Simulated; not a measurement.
Relaxation: MnO

The command:

```bash
dft run input.yaml --threads 2 --pin off --max-ram 4096MiB --backend cpu --events-out ev --progress --plain --runs-dir out
```

Input:

```yaml
crystal:
  lattice:
    - [2.232437, 2.232437, 0.0]
    - [-2.232437, 2.232437, 0.0]
    - [0.0, 0.0, 4.46487399]
  atoms:
    - { symbol: Mn, position: [0.0, 0.0, 0.0], spin: 5.0 }
    - { symbol: Mn, position: [0.5, 0.5, 0.5], spin: -5.0 }
    - { symbol: O, position: [0.0, 0.0, 0.5] }
    - { symbol: O, position: [0.5, 0.5, 0.0] }
kpoints:
  mp_grid: { grid: [7, 7, 5], shift: [0, 0, 0] }
magnetization:
  spin_polarized: true
scf:
  occupations: { method: fermi_dirac, width: 0.0494 }
  lower_state_search: "off"
hamiltonian:
  pseudopotentials: { kind: paw }
  xc: r2scan
basis:
  ecutwfc: 500
  fft_grid_basis: typed
relax:
  max_steps: 60
  cell: { p_target: 0.0 }
  f_tol: 0.03
output:
  forces: true
  stress: true
  eigenvalues: true
  bader: true
  populations: true
  elf: true
  write_potential: true
  volumetric_format: npy
  dos:
    e_range: [-12, 8]
    de: 0.05
    projected: { site_lists: { Mn: [Mn], O: [O] } }
  write_density: true
checkpoint:
  read: saved_state
```

Origin of the cell: a known structure type with other elements, at an estimated volume, so it need not be a known compound.

The saved state is a converged single point of the same cell, with its larger moments on Mn1 up, Mn2 down.

Steps («new basis» is an SCF on plane waves selected anew at the same cell):

```
step  ΔF (meV/atom)  max force component (eV/Å)  P (GPa)  volume (Å³)  SCF iterations   step was
   1            0.0                       0.000    -3.68        44.50               7   accepted
   2           -3.1                       0.000    -0.88        43.71               7   accepted
   3           -3.5                       0.000     0.08        43.45               6   accepted
   4           -3.5                       0.000     0.00        43.47               5   accepted
   5           -3.5                       0.000     0.00        43.47               5   accepted
   6           -3.3                       0.000     0.00        43.47               9  new basis
```

The starting structure.

Space group Fm-3m (No. 225); the run's cell has a = 3.157 Å, b = 3.157 Å, c = 4.465 Å, α = 90.00°, β = 90.00°, γ = 90.00°. Shortest distances: Mn–O 2.23 Å, Mn–Mn 3.16 Å, O–O 3.16 Å.

After:

Space group I4/mmm (No. 139); the run's cell has a = 3.142 Å, b = 3.142 Å, c = 4.402 Å, α = 90.00°, β = 90.00°, γ = 90.00°. Shortest distances: Mn–O 2.20 Å, Mn–Mn 3.13 Å, O–O 3.13 Å.

```xyz
4
Lattice="2.2219 2.2219 0.0000 -2.2219 2.2219 0.0000 0.0000 0.0000 4.4025" Properties=species:S:1:pos:R:3 pbc="T T T"
Mn    0.0000    0.0000    0.0000
Mn    0.0000    2.2219    2.2012
O     0.0000    0.0000    2.2012
O     0.0000    2.2219    0.0000
```

| Quantity | Value |
| --- | --- |
| Free energy lowered by | 3.3 meV/atom |
| Volume change | -2.33 % |
| Final pressure | 0.00 GPa |
| Relaxation steps listed | 6 |
| Formation energy (elements under the same functional, gases as molecules, uncorrected) | -1.899 eV/atom |
| Site moments at the end (small spheres, which read low) | Mn1 +4.2, Mn2 -4.2 μB |
| Total moment | 0.00 μB |

Caveats: the relaxation held the start's symmetry, so the end may be a saddle point.

Time: 56 s of wall time on 2 CPU thread(s) of a shared host, from a saved density.
